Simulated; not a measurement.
AlIn2N3, ordered on the zincblende lattice (Imm2) with 6 atoms a cell at its r2SCAN geometry, run at 4 levels of theory. Values at 0 K without nuclear motion; no magnetic order is allowed, and the phase may be a hypothetical one.

The PBE+SOC input:
```yaml
crystal:
  lattice:
    - [-1.6795427986, 5.0830906656, 2.3986586784]
    - [1.6795427986, -5.0830906656, 2.3986586784]
    - [1.6795427986, 5.0830906656, -2.3986586784]
  atoms:
    - { symbol: Al, position: [0.0018645925, 0.0018645925, 0.0] }
    - { symbol: "N", position: [0.7955656968, 0.2955656968, 0.5] }
    - { symbol: In, position: [0.6648220969, 0.0016930927, 0.6631290042] }
    - { symbol: "N", position: [0.3770387387, 0.2245917626, 0.1524469761] }
    - { symbol: In, position: [0.3385640885, 0.0016930927, 0.3368709958] }
    - { symbol: "N", position: [0.0721447864, 0.2245917626, 0.8475530239] }
kpoints:
  mp_grid: { grid: [10, 10, 10] }
  band_path:
    path:
      - [0.0, 0.0, 0.0]
      - [0.5, -0.5, 0.5]
      - [0.2772939535, -0.2772939535, 0.7227060465]
      - [-0.2772939535, 0.2772939535, 0.2772939535]
      - [0.3056699977, 0.3056699977, -0.3056699977]
      - [0.6943300023, -0.3056699977, 0.3056699977]
      - [0.0, 0.5, 0.0]
      - [0.25, 0.25, 0.25]
      - [0.5, 0.0, 0.0]
    npoints: 1
hamiltonian:
  xc: pbe
scf:
  occupations: { method: fermi_dirac, width: 0.02 }
  n_extra_bands: 10
magnetization:
  noncollinear: true
  spin_orbit: true
output:
  forces: true
  stress: true
  eigenvalues: true
```

Main results, then, where recorded, the levels near the gap in eV from the Fermi energy (columns number the bands from 0), one row a point of the path (Γ, X, F₀, Σ₀, Λ₀, G₀, R, W, S):
```
Crystal: 6 atoms, lattice volume = 81.912 Å³
Symmetry: 4 space group operations + 4 with time reversal
Magnetic group: BNS 44.230 (UNI 328)
```
```
Basis set: ecut = 420 eV, 1589 PW (Γ), FFT grids on a1+a2, a2+a3, a3
k-points: 171 of 1000 (time reversal used)
SCF 1 converged in 9 iterations: F = -12891.006664 eV  dr2 = 6.10e-9
Free energy (F): -12891.006664 eV
Fermi energy:    9.443827 eV
--- Forces (eV/Å), atoms counted from 1 ---
  atom   1  Al      0.00000      0.00000    -0.07106
  atom   2  N       0.00000      0.00000      0.06878
  atom   3  In      0.00000    -0.00677      0.02545
  atom   4  N       0.00000    -0.00844    -0.02433
  atom   5  In      0.00000      0.00677      0.02545
  atom   6  N       0.00000      0.00844    -0.02433
--- Stress (GPa, compression-positive) ---
        4.022593       0.000000       0.000000
        0.000000       4.055830       0.000000
        0.000000       0.000000       4.017517
  P = ⅓ Tr σ = 4.0320 GPa (40.320 kbar)
```
```tsv
band_38	band_39	band_40	band_41	band_42	band_43	band_44	band_45	band_46	band_47	band_48	band_49
-0.683	-0.683	-0.500	-0.500	-0.307	-0.307	0.275	0.275	4.899	4.899	4.992	4.992
-1.694	-1.694	-0.926	-0.926	-0.371	-0.371	2.759	2.759	3.113	3.113	3.490	3.490
-2.376	-2.361	-2.052	-1.993	-1.402	-1.388	2.941	2.950	3.337	3.367	5.120	5.146
-2.376	-2.361	-2.052	-1.993	-1.402	-1.388	2.941	2.950	3.337	3.367	5.120	5.146
-1.141	-1.141	-0.779	-0.779	-0.648	-0.648	3.149	3.149	3.281	3.281	3.881	3.881
-1.141	-1.141	-0.779	-0.779	-0.648	-0.648	3.149	3.149	3.281	3.281	3.881	3.881
-2.263	-2.263	-1.112	-1.112	-1.071	-1.071	3.437	3.437	5.267	5.267	5.355	5.355
-1.963	-1.963	-1.641	-1.590	-1.221	-1.191	3.978	4.002	4.786	4.841	5.095	5.114
-1.122	-1.122	-0.980	-0.980	-0.811	-0.811	3.070	3.070	3.579	3.579	4.440	4.440
```

The PBE+SOC gap is direct at Γ: 0.58 eV.

Problem. Another run on the same cell gave
```
Basis set: ecut = 500 eV, 2105 PW (Γ), FFT grids on a1+a2, a2+a3, a3
k-points: 171 of 1000 (time reversal used)
SCF 1 converged in 8 iterations: F = -12921.832977 eV  dr2 = 9.89e-9
Free energy (F): -12921.832977 eV
Fermi energy:    8.912559 eV
--- Forces (eV/Å), atoms counted from 1 ---
  atom   1  Al      0.00000      0.00000    -0.00032
  atom   2  N       0.00000      0.00000    -0.00039
  atom   3  In      0.00000    -0.00008      0.00114
  atom   4  N       0.00000      0.00041    -0.00077
  atom   5  In      0.00000      0.00008      0.00114
  atom   6  N       0.00000    -0.00041    -0.00077
--- Stress (GPa, compression-positive) ---
        0.002208       0.000000       0.000000
        0.000000      -0.004447       0.000000
        0.000000       0.000000       0.003960
  P = ⅓ Tr σ = 0.0006 GPa (0.006 kbar)
```
```tsv
band_19	band_20	band_21	band_22	band_23	band_24
-0.379	-0.201	0.000	0.919	5.751	5.772
-1.403	-0.646	-0.059	3.477	3.811	4.263
-2.110	-1.751	-1.105	3.669	4.096	5.965
-2.110	-1.751	-1.105	3.669	4.096	5.965
-0.855	-0.467	-0.347	3.891	4.018	4.697
-0.855	-0.467	-0.347	3.891	4.018	4.697
-2.012	-0.807	-0.795	4.225	6.071	6.161
-1.682	-1.341	-0.916	4.778	5.651	5.893
-0.830	-0.669	-0.516	3.805	4.316	5.301
```
Which level of theory and mesh gave it?

Solution. It is r2SCAN, on 10×10×10; the blocks that differ from the first input, but for the band path:
```yaml
hamiltonian:
  xc: r2scan
scf:
  occupations: { method: fixed }
  n_extra_bands: 5
```
(magnetization left out)
The r2SCAN gap is direct at Γ: 0.92 eV. The mean stress is close to zero (0.00 GPa).

Problem. In the first input these blocks are replaced (the band path and keys that only write files left aside):
```yaml
kpoints:
  mp_grid: { grid: [6, 6, 6] }
hamiltonian:
  xc: hse06
scf:
  occupations: { method: fixed }
  n_extra_bands: 5
```
(magnetization left out)
What comes out?

Solution.
```
Basis set: ecut = 420 eV, 1589 PW (Γ), FFT grids on a1+a2, a2+a3, a3
k-points: 46 of 216 (time reversal used)
SCF 1 stopped early in 5 iterations: F = -12887.166331 eV  dr2 = 3.19e-6
Exchange kernel: α = 0.2500, screened, ω = 0.2079 Å⁻¹, Wigner–Seitz truncation, v(0) = 1046.4398 eV·Å³, q-mesh 6×6×6
SCF 2 stopped early in 7 iterations: F = -12895.219276 eV  dr2 = 3.20e-6
hybrid outer 1: dexx = +1.957e-2 eV, tail = 2.89e-5 eV
SCF 3 converged in 5 iterations: F = -12895.218907 eV  dr2 = 4.52e-10
hybrid outer 2: dexx = +4.349e-7 eV, tail = 6.21e-9 eV, Δε = 2.34e-3 eV, ΔF = 2.34e-3 eV/Å
Free energy (F): -12895.218907 eV
Fermi energy:    8.373770 eV
--- Forces (eV/Å), atoms counted from 1 ---
  atom   1  Al      0.00000      0.00000      0.03316
  atom   2  N       0.00000      0.00000    -0.15877
  atom   3  In      0.00000    -0.00814    -0.03049
  atom   4  N       0.00000      0.11102      0.09331
  atom   5  In      0.00000      0.00814    -0.03049
  atom   6  N       0.00000    -0.11102      0.09331
--- Stress (GPa, compression-positive) ---
       -0.955971       0.000000       0.000000
        0.000000      -1.233855       0.000000
        0.000000       0.000000      -1.388740
  P = ⅓ Tr σ = -1.1929 GPa (-11.929 kbar)
```
```tsv
band_19	band_20	band_21	band_22	band_23	band_24
-0.383	-0.205	0.000	1.605	6.411	6.531
-1.463	-0.691	-0.065	4.135	4.655	4.972
-2.224	-1.841	-1.148	4.316	4.737	6.893
-2.224	-1.841	-1.148	4.316	4.737	6.893
-0.915	-0.472	-0.375	4.728	4.777	5.390
-0.915	-0.472	-0.375	4.728	4.777	5.390
-2.139	-0.844	-0.843	5.022	6.811	6.904
-1.768	-1.414	-0.973	5.620	6.444	6.630
-0.888	-0.686	-0.555	4.599	5.167	5.996
```
With HSE06 the gap is 1.60 eV and direct, at Γ. With the atoms held, the mean pressure is -1.2 GPa (compression positive). The stress of a hybrid is loosely converged here.

Problem. In the first input these blocks are replaced (the band path and keys that only write files left aside):
```yaml
kpoints:
  mp_grid: { grid: [6, 6, 6] }
hamiltonian:
  xc: pbe0
scf:
  occupations: { method: fixed }
  n_extra_bands: 5
```
(magnetization left out)
What comes out?

Solution.
```
Basis set: ecut = 420 eV, 1589 PW (Γ), FFT grids on a1+a2, a2, a2+a3
k-points: 46 of 216 (time reversal used)
SCF 1 stopped early in 5 iterations: F = -12887.166856 eV  dr2 = 3.21e-6
SCF 2 stopped early in 7 iterations: F = -12894.188358 eV  dr2 = 3.17e-6
hybrid outer 1: dexx = +2.821e-2 eV, tail = 2.90e-5 eV
SCF 3 converged in 6 iterations: F = -12894.188062 eV  dr2 = 6.86e-10
hybrid outer 2: dexx = +6.216e-7 eV, tail = 1.03e-8 eV, Δε = 2.37e-3 eV, ΔF = 3.36e-3 eV/Å
Free energy (F): -12894.188062 eV
Fermi energy:    8.009724 eV
--- Forces (eV/Å), atoms counted from 1 ---
  atom   1  Al      0.00000      0.00000      0.03784
  atom   2  N       0.00000      0.00000    -0.16581
  atom   3  In      0.00000    -0.00776    -0.03134
  atom   4  N       0.00000      0.11234      0.09533
  atom   5  In      0.00000      0.00776    -0.03134
  atom   6  N       0.00000    -0.11234      0.09533
--- Stress (GPa, compression-positive) ---
       -1.076866       0.000000       0.000000
        0.000000      -1.377251       0.000000
        0.000000       0.000000      -1.525012
  P = ⅓ Tr σ = -1.3264 GPa (-13.264 kbar)
```
```tsv
band_19	band_20	band_21	band_22	band_23	band_24
-0.379	-0.197	0.000	2.251	7.139	7.262
-1.484	-0.707	-0.079	4.846	5.391	5.689
-2.252	-1.862	-1.168	5.026	5.448	7.640
-2.252	-1.862	-1.168	5.026	5.448	7.640
-0.934	-0.483	-0.391	5.451	5.501	6.107
-0.934	-0.483	-0.391	5.451	5.501	6.107
-2.171	-0.860	-0.859	5.738	7.546	7.637
-1.796	-1.436	-0.991	6.348	7.174	7.365
-0.908	-0.702	-0.573	5.318	5.907	6.716
```
The PBE0 gap is direct at Γ: 2.25 eV. The mean pressure at these positions is -1.3 GPa, compression counted positive. (The program warns that its thresholds are loose for a hybrid's stress.)

The hybrids run on coarser meshes, which limits their stresses and small splittings of levels.

Totals of different functionals, or with and without spin-orbit coupling, can't be compared.

Only the levels marked +SOC include spin-orbit coupling.

Run times: 7 timed runs behind this (inputs of 6 atoms) took 19 s to 6.9 min of wall time each (median 83 s), on 4 threads of AMD EPYC (Zen 3). Of these: PBE band structure, 19 s; r2SCAN single point, 35 s; PBE relaxation, 75 s; r2SCAN relaxation, 84 s; HSE06 single point, 6.8 min; PBE0 single point, 6.9 min. Launch command: `dft run input.yaml --threads 4 --pin off --max-ram 6451MiB --backend cpu --events-out ev --progress --plain --runs-dir out`. The times give a sense of scale, and aren't a controlled comparison. The hosts were shared with other jobs. The program was a development build.
